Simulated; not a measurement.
Two states of K$_{3}$CuF$_{6}$

```
K Cu F
1.0
     0.00000    4.25863    4.25863
     4.25863    0.00000    4.25863
     4.25863    4.25863    0.00000
K Cu F
3 1 6
Cartesian
  2.1293 2.1293 2.1293
  6.3879 6.3879 6.3879
  0.0000 0.0000 0.0000
  4.2586 4.2586 4.2586
  2.4717 4.2586 4.2586
  4.2586 2.4717 4.2586
  6.0455 4.2586 4.2586
  4.2586 6.0455 4.2586
  4.2586 4.2586 2.4717
  4.2586 4.2586 6.0455
```

Method: PBE; PAW, plane waves to 420 eV, 4×4×4 Γ-centred mesh, fermi-dirac occupations (width 0.1 eV), atoms fixed.

State A: no moments (no spin polarisation). State B: Cu4 up (collinear spin).

Question: Compare the two self-consistent states.

Answer: State B is lower by 69.0 meV an atom at zero smearing; in free energy at this smearing B lies -56.1 meV an atom from A.

```csv
state,free energy (meV/atom),largest moment in a small sphere (μB),net moment (μB/cell),gap on mesh (eV),pressure (GPa),largest force (eV/Å)
A,56.1,0.00,0.00,metal,11.3,2.69
B,0.0,1.17,2.00,1.37,11.0,2.58
```

Origin: a known structure type with other elements, at an estimated volume, so it need not be a known compound. Caveats: atoms or cell far from equilibrium; the Fermi level lies in a narrow band between gaps, which spin or distortion may split; the k mesh is coarse if the cell is a metal.

Of two timed runs behind this (inputs of 10 atoms), the shorter took 26 s of wall time and the longer 41 s, on 2 threads (processor not recorded). The program was a development build.
